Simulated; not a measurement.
SrCl₂ in the 3R-MoS2 structure at its r2SCAN+rVV10 geometry, run at 4 levels of theory. The cell comes from a prototype generator: it can be a known phase or a hypothetical one. No magnetic order is allowed.

The LDA input:
```yaml
crystal:
  lattice:
    - [2.0857437515, 1.2042047164, 6.1350485037]
    - [-2.0857437515, 1.2042047164, 6.1350485037]
    - [0.0, -2.4084094327, 6.1350485037]
  atoms:
    - { symbol: Sr, position: [0.0002014278, 0.0002014278, 0.0002014278] }
    - { symbol: Cl, position: [0.4227725643, 0.4227725643, 0.4227725643] }
    - { symbol: Cl, position: [0.2436926746, 0.2436926746, 0.2436926746] }
kpoints:
  mp_grid: { grid: [8, 8, 8] }
  band_path:
    path:
      - [0.0, 0.0, 0.0]
      - [-0.5, -0.5, -0.5]
      - [-0.5, -0.192351301, -0.807648699]
      - [-0.192351301, 0.192351301, -0.5]
      - [0.0, 0.0, -0.5]
      - [0.0, 0.3461756505, -0.3461756505]
      - [-0.3461756505, 0.0, -0.6538243495]
      - [-0.5, 0.0, -0.5]
    npoints: 1
hamiltonian:
  xc: lda
scf:
  occupations: { method: fixed }
  n_extra_bands: 4
output:
  forces: true
  stress: true
  eigenvalues: true
```

Main results, then, where recorded, the levels near the gap in eV from the Fermi energy (columns number the bands from 0), one row a point of the path (Γ, T, H₂, H₀, L, S₀, S₂, F):
```
Crystal: 3 atoms, lattice volume = 92.455 Å³
Symmetry: 6 space group operations
Space group: R3m (ITA 160)
```
```
Basis set: ecut = 420 eV, 1779 PW (Γ), FFT grids on a1−a3, a2−a3, a3
k-points: 65 of 512 (time reversal used)
SCF 1 converged in 7 iterations: F = -5539.312509 eV  dr2 = 8.86e-9
Free energy (F): -5539.312509 eV
Fermi energy:    2.240002 eV
--- Forces (eV/Å), atoms counted from 1 ---
  atom   1  Sr      0.00000      0.00000      0.00200
  atom   2  Cl      0.00000      0.00000    -0.26047
  atom   3  Cl      0.00000      0.00000      0.25844
--- Stress (GPa, compression-positive) ---
       -1.940401       0.000000       0.000000
        0.000000      -1.940401       0.000000
        0.000000       0.000000      -2.130814
  P = ⅓ Tr σ = -2.0039 GPa (-20.039 kbar)
```
```tsv
band_9	band_10	band_11	band_12	band_13	band_14
-1.095	-1.095	0.000	3.914	5.995	6.311
-1.097	-0.937	-0.937	4.734	5.621	6.175
-1.546	-1.225	-0.507	4.542	6.367	7.489
-1.546	-1.225	-0.507	4.542	6.367	7.489
-1.447	-1.023	-0.362	4.296	6.562	7.262
-1.602	-1.178	-0.509	4.556	6.362	7.593
-1.602	-1.178	-0.509	4.556	6.362	7.593
-1.309	-1.226	-0.672	4.205	6.565	7.230
```

LDA gives a direct gap of 3.91 eV at Γ.

Q: In the first input these blocks are replaced (the band path and keys that only write files left aside):
```yaml
kpoints:
  mp_grid: { grid: [6, 6, 6] }
hamiltonian:
  xc: hse06
```
What comes out?

A:
```
Basis set: ecut = 420 eV, 1779 PW (Γ), FFT grids on a1−a3, a2−a3, a3
k-points: 32 of 216 (time reversal used)
SCF 1 stopped early in 2 iterations: F = -5710.105376 eV  dr2 = 4.01e-4
Exchange kernel: α = 0.2500, screened, ω = 0.2079 Å⁻¹, Wigner–Seitz truncation, v(0) = 1046.8519 eV·Å³, q-mesh 6×6×6
SCF 2 stopped early in 7 iterations: F = -5714.261381 eV  dr2 = 1.77e-7
hybrid outer 1: dexx = +4.327e-3 eV, tail = 5.20e-6 eV
SCF 3 converged in 4 iterations: F = -5714.261365 eV  dr2 = 1.20e-10
hybrid outer 2: dexx = +9.031e-8 eV, tail = 2.33e-9 eV, Δε = 5.85e-4 eV, ΔF = 5.82e-3 eV/Å
Free energy (F): -5714.261365 eV
Fermi energy:    1.572103 eV
--- Forces (eV/Å), atoms counted from 1 ---
  atom   1  Sr      0.00000      0.00000    -0.00367
  atom   2  Cl      0.00000      0.00000    -0.10365
  atom   3  Cl      0.00000      0.00000      0.10733
--- Stress (GPa, compression-positive) ---
        0.870677       0.000000       0.000000
        0.000000       0.870677       0.000000
        0.000000       0.000000       0.585659
  P = ⅓ Tr σ = 0.7757 GPa (7.757 kbar)
```
```tsv
band_9	band_10	band_11	band_12	band_13	band_14
-1.137	-1.137	0.000	5.572	7.697	7.962
-1.098	-0.972	-0.972	6.370	7.299	7.822
-1.604	-1.265	-0.522	6.139	8.074	9.247
-1.604	-1.265	-0.522	6.139	8.074	9.247
-1.494	-1.077	-0.370	5.876	8.233	9.047
-1.661	-1.222	-0.523	6.154	8.070	9.359
-1.661	-1.222	-0.523	6.154	8.070	9.359
-1.371	-1.261	-0.687	5.784	8.257	9.014
```
The HSE06 gap is direct at Γ: 5.57 eV. With the atoms held, the mean pressure is +0.8 GPa (compression positive). (The program warns that its thresholds are loose for a hybrid's stress.)

Q: Another run on the same cell gave
```
Basis set: ecut = 420 eV, 1779 PW (Γ), FFT grids on a1−a2, a2, −a2+a3
k-points: 13 of 64 (time reversal used)
SCF 1 stopped early in 5 iterations: F = -5710.735409 eV  dr2 = 8.16e-4
SCF 2 stopped early in 6 iterations: F = -5713.275822 eV  dr2 = 6.93e-7
hybrid outer 1: dexx = +4.523e-3 eV, tail = 6.07e-6 eV
SCF 3 converged in 4 iterations: F = -5713.275808 eV  dr2 = 3.11e-8
hybrid outer 2: dexx = +1.002e-7 eV, tail = 6.58e-8 eV, Δε = 1.24e-3 eV
Free energy (F): -5713.275808 eV
Fermi energy:    1.576026 eV
```
```tsv
band_18	band_19	band_20	band_21	band_22	band_23	band_24	band_25	band_26	band_27	band_28	band_29
-1.182	-1.182	-1.097	-1.097	0.000	0.000	5.569	5.569	7.694	7.694	7.950	7.950
-1.091	-1.091	-1.018	-1.018	-0.932	-0.932	6.367	6.367	7.295	7.295	7.808	7.808
-1.627	-1.589	-1.294	-1.239	-0.528	-0.520	6.135	6.137	8.067	8.074	9.232	9.256
-1.627	-1.589	-1.294	-1.239	-0.528	-0.520	6.135	6.137	8.067	8.074	9.232	9.256
-1.479	-1.479	-1.083	-1.083	-0.370	-0.370	5.872	5.872	8.229	8.229	9.044	9.044
-1.685	-1.641	-1.251	-1.195	-0.527	-0.522	6.150	6.151	8.063	8.071	9.344	9.369
-1.685	-1.641	-1.251	-1.195	-0.527	-0.522	6.150	6.151	8.063	8.071	9.344	9.369
-1.376	-1.376	-1.259	-1.259	-0.687	-0.687	5.781	5.781	8.254	8.254	9.011	9.011
```
Which level of theory and mesh gave it?

A: It is HSE06+SOC, judged by the exchange loop and the size of the gap (a near hybrid could fit too), on 4×4×4; the blocks that differ from the first input, but for the band path:
```yaml
kpoints:
  mp_grid: { grid: [4, 4, 4] }
hamiltonian:
  xc: hse06
scf:
  occupations: { method: fixed }
  n_extra_bands: 8
magnetization:
  noncollinear: true
  spin_orbit: true
output:
  eigenvalues: true
```
HSE06+SOC gives a direct gap of 5.57 eV at Γ.

Q: Another run on the same cell gave
```
Basis set: ecut = 420 eV, 1779 PW (Γ), FFT grids on a1−a3, a2−a3, a3
k-points: 32 of 216 (time reversal used)
SCF 1 stopped early in 2 iterations: F = -5710.105132 eV  dr2 = 4.41e-4
SCF 2 stopped early in 6 iterations: F = -5716.561647 eV  dr2 = 3.60e-6
hybrid outer 1: dexx = +1.893e-2 eV, tail = 3.69e-5 eV
SCF 3 converged in 6 iterations: F = -5716.561697 eV  dr2 = 4.84e-10
hybrid outer 2: dexx = +1.770e-6 eV, tail = 3.58e-8 eV, Δε = 2.03e-3 eV, ΔF = 2.73e-3 eV/Å
Free energy (F): -5716.561698 eV
Fermi energy:    0.561176 eV
--- Forces (eV/Å), atoms counted from 1 ---
  atom   1  Sr      0.00000      0.00000    -0.00392
  atom   2  Cl      0.00000      0.00000    -0.14384
  atom   3  Cl      0.00000      0.00000      0.14776
--- Stress (GPa, compression-positive) ---
        0.661868       0.000000       0.000000
        0.000000       0.661868       0.000000
        0.000000       0.000000       0.275898
  P = ⅓ Tr σ = 0.5332 GPa (5.332 kbar)
```
```tsv
band_9	band_10	band_11	band_12	band_13	band_14
-1.170	-1.170	0.000	7.221	9.510	9.791
-1.146	-0.997	-0.997	8.034	9.086	9.643
-1.669	-1.311	-0.545	7.853	9.883	11.113
-1.669	-1.311	-0.545	7.853	9.883	11.113
-1.552	-1.113	-0.386	7.576	10.001	10.900
-1.726	-1.267	-0.546	7.868	9.880	11.241
-1.726	-1.267	-0.546	7.868	9.880	11.241
-1.420	-1.299	-0.718	7.484	10.046	10.847
```
Which level of theory and mesh gave it?

A: It is DDH-PBE0, judged by the exchange loop and the size of the gap (a near hybrid could fit too), on 6×6×6; the blocks that differ from the first input, but for the band path:
```yaml
crystal:
  host: atoms
kpoints:
  mp_grid: { grid: [6, 6, 6] }
hamiltonian:
  xc:
    exchange: pbe
    correlation: pbe
    exx: { coeff: inverse_dielectric }
```
DDH-PBE0 gives a direct gap of 7.22 eV at Γ. With the atoms held, the mean pressure is +0.5 GPa (compression positive). The stress of a hybrid is loosely converged here.

Small level splittings and stresses of the hybrids carry the error of their coarser meshes.

Totals of different functionals, or with and without spin-orbit coupling, can't be compared.

Only the levels marked +SOC include spin-orbit coupling.

The meshes of the hybrids are coarse, so their gaps aren't converged to the digits shown.

Time and hardware: 8 timed runs behind this (inputs of 3 atoms) took 5 s to 3.4 min of wall time each (median 32 s), on 2 threads of Intel Xeon Platinum 8488C (Sapphire Rapids). Of these: PBE band structure, 5 s; LDA single point, 13 s; r2SCAN+rVV10 relaxation, 39 s; HSE06 single point, 2.5 min. Launch command: `dft run input.yaml --threads 2 --pin off --max-ram 2211MiB --backend cpu --events-out ev --progress --plain --runs-dir out`. Each time covers all that its run computed. The machines were shared with other jobs. The program was a development build.
